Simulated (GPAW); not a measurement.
# CuO (P6_3/mmc) in GPAW: single point with TB-mBJ

Aim: the single point of CuO with TB-mBJ.

Program: GPAW 26.7.0. These are calculated values, not measurements. Logs are shortened: lines on timing, memory, paths and dates and some standing lists are left out, and cuts for length are marked. The log counts tension as positive stress, the text compression.

## 1. Starting point

Symmetry: P6_3/mmc, No. 194, hexagonal system. Conventional cell: a = 3.180 Å, b = 3.180 Å, c = 4.431 Å, α = 90.00°, β = 90.00°, γ = 120.00°. Cu (site symmetry -3m) is surrounded by 6 O at 2.14 Å and 2 Cu at 2.22 Å. O (site symmetry -6m2) is surrounded by 6 Cu at 2.14 Å.

Measurements of this composition are mostly on another form, of space group No. 15.

## 2. Single point, TB-mBJ

Contents of run.py:

```python
from ase.dft.bandgap import bandgap
from ase.io import read, write
from gpaw import GPAW, PW

atoms = read('POSCAR')

calc = GPAW(mode=PW(800),
            xc='TB09',
            kpts={'size': (6, 6, 4), 'gamma': True},
            occupations={'name': 'fermi-dirac', 'width': 0.05},
            nbands=33,
            convergence={'density': 1e-05, 'energy': 1e-05},
            eigensolver='cg',
            maxiter=150,
            txt='gpaw.txt')
atoms.calc = calc
energy = atoms.get_potential_energy()
calc.write('gs.gpw')
write('result.traj', atoms)
print('Fermi level:', round(calc.get_fermi_level(), 4), 'eV')
print(f'Gap: {bandgap(calc)[0]:.4f} eV, direct: {bandgap(calc, direct=True)[0]:.4f} eV')
```

Contents of POSCAR:

```
CuO
1.0
    3.1795331014      0.0000000000      0.0000000000
   -1.5897665507      2.7535564380      0.0000000000
    0.0000000000      0.0000000000      4.4314907300
Cu O
2 2
Direct
    0.0000000000      0.0000000000      0.0000000000
    0.0000000000      0.0000000000      0.5000000000
    0.3333333333      0.6666666667      0.2500000000
    0.6666666667      0.3333333333      0.7500000000
```

Potentials or basis: GPAW PAW data sets for LDA (gpaw-data 1.2.1), pw.

Started as:

```bash
$ OMP_NUM_THREADS=1 python run.py
```

gpaw.txt:

```text
___ ___ ___ _ _ _
 |   |   |_  | | | |
 | | | | | . | | | |
 |__ |  _|___|_____|  26.7.0
 |___|_|

Input parameters:
  convergence: {density: 1e-05,
                energy: 1e-05}
  eigensolver: cg
  kpts: {gamma: True,
         size: (6, 6, 4)}
  maxiter: 150
  mode: {ecut: 800.0,
         name: pw}
  nbands: 33
  occupations: {name: fermi-dirac,
                width: 0.05}
  xc: TB09

System changes: positions, numbers, cell, pbc, initial_charges, initial_magmoms

Initialize ...

species:
  Cu:
    name:    Copper
    Z:       29.0
    valence: 11
    core:    18
    charge:  0.0  # [|e|]
    compensation charges:
      type: gauss
      rc: 0.33  # [Å]
      lmax: 2
    cutoffs:
      filter: 2.06  # [Å]
      core: 2.43  # [Å]
    projectors
    | kind |    occ | energy [eV] | rcut [Å] |
    |------|--------|-------------|----------|
    |   4s |  1.000 |      -4.857 |    1.164 |
    |   4p |  0.000 |      -0.783 |    1.164 |
    |   3d | 10.000 |      -5.324 |    1.058 |
    |    s |        |      22.354 |    1.164 |
    |    p |        |      26.429 |    1.164 |
    |    d |        |      21.887 |    1.058 |

    Using partial waves for Cu as LCAO basis

  O:
    name:    Oxygen
    Z:       8.0
    valence: 6
    core:    2
    charge:  0.0  # [|e|]
    compensation charges:
      type: gauss
      rc: 0.21  # [Å]
      lmax: 2
    cutoffs:
      filter: 1.17  # [Å]
      core: 0.83  # [Å]
    projectors
    | kind |    occ | energy [eV] | rcut [Å] |
    |------|--------|-------------|----------|
    |   2s |  2.000 |     -23.752 |    0.688 |
    |   2p |  4.000 |      -9.195 |    0.598 |
    |    s |        |       3.459 |    0.688 |
    |    p |        |      18.016 |    0.598 |
    |    d |        |       0.000 |    0.619 |

    Using partial waves for O as LCAO basis

Reference energy: -93958.010232  # eV

Spin-paired calculation

Convergence criteria:
 Maximum [total energy] change in last 3 cyles: 1e-05 eV / valence electron
 Maximum integral of absolute [dens]ity change: 1e-05 electrons / valence electron
 Maximum integral of absolute [eigenst]ate change: 4e-08 eV^2 / valence electron
 Maximum number of scf [iter]ations: 150
 (Square brackets indicate name in SCF output, whereas a 'c' in
 the SCF output indicates the quantity has converged.)

Symmetries present (total): 12

  ( 1  1  0)  ( 1  1  0)  ( 1  0  0)  ( 1  0  0)  ( 0  1  0)  ( 0  1  0)
  ( 0 -1  0)  (-1  0  0)  ( 0  1  0)  (-1 -1  0)  ( 1  0  0)  (-1 -1  0)
  ( 0  0  1)  ( 0  0 -1)  ( 0  0  1)  ( 0  0 -1)  ( 0  0 -1)  ( 0  0  1)

  ( 0 -1  0)  ( 0 -1  0)  (-1  0  0)  (-1  0  0)  (-1 -1  0)  (-1 -1  0)
  ( 1  1  0)  (-1  0  0)  ( 1  1  0)  ( 0 -1  0)  ( 1  0  0)  ( 0  1  0)
  ( 0  0 -1)  ( 0  0  1)  ( 0  0  1)  ( 0  0 -1)  ( 0  0  1)  ( 0  0 -1)

144 k-points: 6 x 6 x 4 Monkhorst-Pack grid + [1/12,1/12,1/8]
24 k-points in the irreducible part of the Brillouin zone
       k-points in crystal coordinates                weights
   0:     0.00000000    0.00000000    0.00000000          1/144
   1:     0.00000000    0.00000000    0.25000000          2/144
   2:     0.00000000    0.00000000    0.50000000          1/144
   3:     0.16666667    0.00000000   -0.25000000          6/144
   4:     0.16666667    0.00000000    0.00000000          6/144
   5:     0.16666667    0.00000000    0.25000000          6/144
   6:     0.16666667    0.00000000    0.50000000          6/144
   7:     0.33333333   -0.16666667    0.00000000          6/144
   8:     0.33333333   -0.16666667    0.25000000         12/144
   9:     0.33333333   -0.16666667    0.50000000          6/144
          ...
  23:     0.50000000    0.50000000    0.50000000          3/144

Wave functions: Plane wave expansion
  Cutoff energy: 800.000 eV
  Number of coefficients (min, max): 1980, 2024
  Pulay-stress correction: 0.000000 eV/Ang^3 (de/decut=0.000000)
  Using FFTW library
  ScaLapack parameters: grid=1x1, blocksize=None
  Wavefunction extrapolation:
    Improved wavefunction reuse through dual PAW basis

Occupation numbers: Fermi-Dirac:
  width: 0.0500  # eV

Eigensolver
   CG(niter=4, rtol=3.0e-01)

Densities:
  Coarse grid: 21*21*30 grid
  Fine grid: 42*42*60 grid
  Total Charge: 0.000000

Density mixing:
  Method: separate
  Backend: msr1
  Linear mixing parameter: 0.05
  old densities: 10
  Width of damping distribution: 1.1
  Damping of long wavelength oscillations: 20

Hamiltonian:
  XC and Coulomb potentials evaluated on a 42*42*60 grid
  Using the TB09 Exchange-Correlation functional
  External potential:
    NoExternalPotential

XC parameters: TB09 with 2 nearest neighbor stencil

Number of atoms: 4
Number of atomic orbitals: 26
Number of bands in calculation: 33
Number of valence electrons: 34
Bands to converge: occupied

... initialized

Initializing position-dependent things.

Density initialized from atomic densities
Creating initial wave functions:
  26 bands from LCAO basis set
  7 bands from random numbers

            O

       Cu
         O

       Cu

Atomic positions and initial magnetic moments

Positions:
   0 Cu     0.000000    0.000000    0.000000    ( 0.0000,  0.0000,  0.0000)
   1 Cu     0.000000    0.000000    2.215745    ( 0.0000,  0.0000,  0.0000)
   2 O     -0.000000    1.835704    1.107873    ( 0.0000,  0.0000,  0.0000)
   3 O      1.589767    0.917852    3.323618    ( 0.0000,  0.0000,  0.0000)

Unit cell:
           periodic     x           y           z      points  spacing
  1. axis:    yes    3.179533    0.000000    0.000000    21     0.1311
  2. axis:    yes   -1.589767    2.753556    0.000000    21     0.1311
  3. axis:    yes    0.000000    0.000000    4.431491    30     0.1477

  Lengths:   3.179533   3.179533   4.431491
  Angles:   90.000000  90.000000 120.000000

Effective grid spacing dv^(1/3) = 0.1431

iter:   1  3917.253176
iter:   2  3943.082712   +2.08  -0.81
iter:   3  3941.798005   +1.15  -1.30
iter:   4  3942.418810   +0.20  -1.22
iter:   5  3942.097352   -0.55  -1.20
iter:   6  3943.108611   -0.72  -1.19
iter:   7  3945.306390   -0.59  -1.30
iter:   8  3950.721327   -0.81  -1.35
iter:   9  3965.532880   +0.28  -1.44
iter:  10  3976.685533   -0.34  -1.71
iter:  11  3968.772498   +0.41  -1.71
[... 34 lines left out ...]
iter:  46  3966.701604   -5.99  -4.45
iter:  47  3966.708450   -5.68  -4.66
iter:  48  3966.692875   -5.88  -4.58
iter:  49  3966.706005   -5.72  -4.51
iter:  50  3966.698687   -5.83  -4.43
iter:  51  3966.701154   -6.07  -4.57
iter:  52  3966.696720   -6.38  -4.61
iter:  53  3966.700057   -6.48  -4.64
iter:  54  3966.698063   -6.65  -4.80
iter:  55  3966.699232   -6.92  -4.91
iter:  56  3966.698532   -7.19  -5.11c
iter:  57  3966.698928   -7.48c -5.22c
iter:  58  3966.698786   -7.60c -5.48c
iter:  59  3966.698925c  -7.93c -5.61c

Converged after 59 iterations.

Dipole moment: (0.000000, -0.000000, -0.000000) |e|*Ang

Energy contributions relative to reference atoms: (reference = -93958.010232)

Kinetic:        +91.435051
Potential:      -78.755953
External:        +0.000000
XC:            +3954.802781
Entropy (-ST):   -0.036052
Local:           -0.764927
SIC:             +0.000000
--------------------------
Free energy:   +3966.680899
Extrapolated:  +3966.698925

Showing only first 2 kpts
 Kpt  Band  Eigenvalues  Occupancy
  0    15      7.78126    1.99979
  0    16      8.82068    0.00002
  0    17      8.82109    0.00002
  0    18     11.01000    0.00000

  1    15      7.35145    2.00000
  1    16      8.64661    0.00059
  1    17      8.64709    0.00058
  1    18     11.97218    0.00000

Fermi level: 8.23981

No gap
No difference between direct/indirect transitions
Writing to gs.gpw (mode='')
```

Run time: 5.9 min. Hardware: 1 thread of AMD EPYC 7R43 (Zen 3), shared host; peak memory 0.3 GiB.

What came out:

| Property | Result |
| --- | --- |
| Band gap on the k mesh | none (metal or under the smearing width) |

Caveat: the k mesh is coarse (spacing up to 0.38 Å⁻¹), so the values aren't converged; a model potential gives levels but no total energy; the run has no spin polarisation; semilocal functionals often make such compounds metallic where correlation or magnetic order opens a gap, which also shifts bond lengths.
